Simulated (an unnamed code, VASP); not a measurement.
KI in VASP and in the unnamed code

```xyz
2
Lattice="4.8916 0.0000 0.0000 -2.4458 4.2362 0.0000 0.0000 0.0000 4.4979" Properties=species:S:1:pos:R:3 pbc="T T T"
K     0.0000    0.0000    0.0000
I     2.4458    1.4121    2.2489
```

Alike in both runs: task relaxation of cell and atoms; functional PBE; k mesh 6 × 6 × 6; occupations gaussian, width 0.02 eV; no spin polarisation.

|  | VASP | unnamed code |
| --- | --- | --- |
| version | VASP 6.6.1 | unnamed code |
| potentials or method | VASP PAW PBE potentials, release 64 (K_sv, I) | scalar-relativistic, plane waves, PAW |
| plane-wave cutoff (eV) | 600 | 420 |
| valence electrons in the cell | 16 | 26 |

|  | VASP | unnamed code | unnamed code less VASP |
| --- | --- | --- | --- |
| gap on the k mesh at the Fermi level, each at its own relaxed structure (eV) | 3.62 | 3.63 | +0.012 |
| relaxed volume (Å³/atom) | 46.83 | 46.60 | -0.223 |
| relaxed cell length with the largest relative difference (Å) | 4.507 | 4.498 | -0.0094 |

The two sets of potentials don't hold the same shells in valence.

Caveats: spin-orbit coupling is left out, which moves the levels of the heavy elements. A k mesh can miss the band edges. Expect the measured gap to be larger: semilocal functionals such as PBE lack the derivative discontinuity.

Run times:

- unnamed code: 5 s of wall time on 1 thread of an Intel Xeon 6975P-C (Granite Rapids), started by `dft run input.yaml --threads 1 --pin off --max-ram 2560MiB --backend cpu --events-out ev --progress --plain --runs-dir out`.

Each time is that of a single run on a host shared with other jobs, which can slow it. The unnamed code's time covers its whole relaxation, of 2 steps. The unnamed code was a development build.
